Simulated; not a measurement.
Computed with an electronic-structure code, DFT PBE, scalar-relativistic, plane waves, PAW, and for the lanthanide a 4f-in-core norm-conserving potential. Settings: cutoff 690 eV, Γ-centred meshes spaced at most about 0.3 Å⁻¹, and about 0.25 Å⁻¹ or finer for metals (2π included), Gaussian smearing. No spin polarisation in the final relaxations.

All energies are static (0 K, no zero-point motion).

Compare these two cells of TmB2, each relaxed at this level.

1.

```yaml
crystal:
  lattice:
    - [4.12924, 0.00000, 0.00000]
    - [-2.06462, 3.57603, 0.00000]
    - [0.00000, 0.00000, 5.19206]
  atoms:
    - { symbol: Tm, position: [0.66667, 0.33333, 0.75000] }
    - { symbol: Tm, position: [0.33333, 0.66667, 0.25000] }
    - { symbol: B, position: [0.66667, 0.33333, 0.25000] }
    - { symbol: B, position: [0.33333, 0.66667, 0.75000] }
    - { symbol: B, position: [0.00000, 0.00000, 0.00000] }
    - { symbol: B, position: [0.00000, 0.00000, 0.50000] }
```

2.

```yaml
crystal:
  lattice:
    - [0.00000, 3.21759, 3.21759]
    - [3.21759, 0.00000, 3.21759]
    - [3.21759, 3.21759, 0.00000]
  atoms:
    - { symbol: Tm, position: [0.50000, 0.50000, 0.50000] }
    - { symbol: Tm, position: [0.75000, 0.75000, 0.75000] }
    - { symbol: B, position: [0.12500, 0.12500, 0.12500] }
    - { symbol: B, position: [0.62500, 0.12500, 0.12500] }
    - { symbol: B, position: [0.12500, 0.62500, 0.12500] }
    - { symbol: B, position: [0.12500, 0.12500, 0.62500] }
```

Task: Which form is favoured at zero pressure, and by what margin per atom?

Result: Cell 2 is lower, by 0.34 eV/atom. Cell 1 has the Ni2In type, space group P6_3/mmc (No. 194), 12.8 Å³/atom and no gap on its mesh; cell 2 has the cubic Laves (C15) type, space group Fd-3m (No. 227), 11.1 Å³/atom and no gap. Counting B atoms around Tm (those within 1.25 times the shortest such distance or 1.15 times the sum of covalent radii, 1.27 where that leaves under three), cell 1 has Tm 11 and cell 2 has Tm 12. The denser one is the lower, and pressure would at first widen the difference. Even the lower one lies +0.40 eV/atom against the reference forms of the elements (uncorrected), so neither is stable at this level. In cell 1, Tm has 3 B at 2.38 Å and 8 B at 2.60–2.71 Å; B on a site of symmetry -6m2 is surrounded by 3 Tm at 2.38 Å, 2 Tm at 2.60 Å and 6 B at 2.71 Å; around B on a site of symmetry -3m lie 8 B at 2.60–2.71 Å and 6 Tm at 2.71 Å. In cell 2, Tm is surrounded by 12 B at 2.67 Å and 4 Tm at 2.79 Å; B is surrounded by 6 B at 2.28 Å and 6 Tm at 2.67 Å. Both come from invented guesses. A third cell relaxed alike, in P6/mmm, lies 1.05 eV/atom below the lower of the two. The part of the Crystallography Open Database at hand lists TmB2 in space group No. 191; sharing a group (P6/mmm) doesn't make a cell the listed structure.

Cells relaxed within their symmetry can be saddle points.

The lanthanide is trivalent by construction, without f bands, f moments or other valences.

Run times: 3 of the runs behind this (PBE cell relaxation; inputs of 3 to 6 atoms) needed 31 s to 2.2 min of wall time each, on one thread of Arm Neoverse V1. Launch command: `dft run input.yaml --threads 1 --pin off --max-ram 2560MiB --backend cpu --events-out ev --progress --plain --runs-dir out`. The hosts were shared, and the program was a development build.
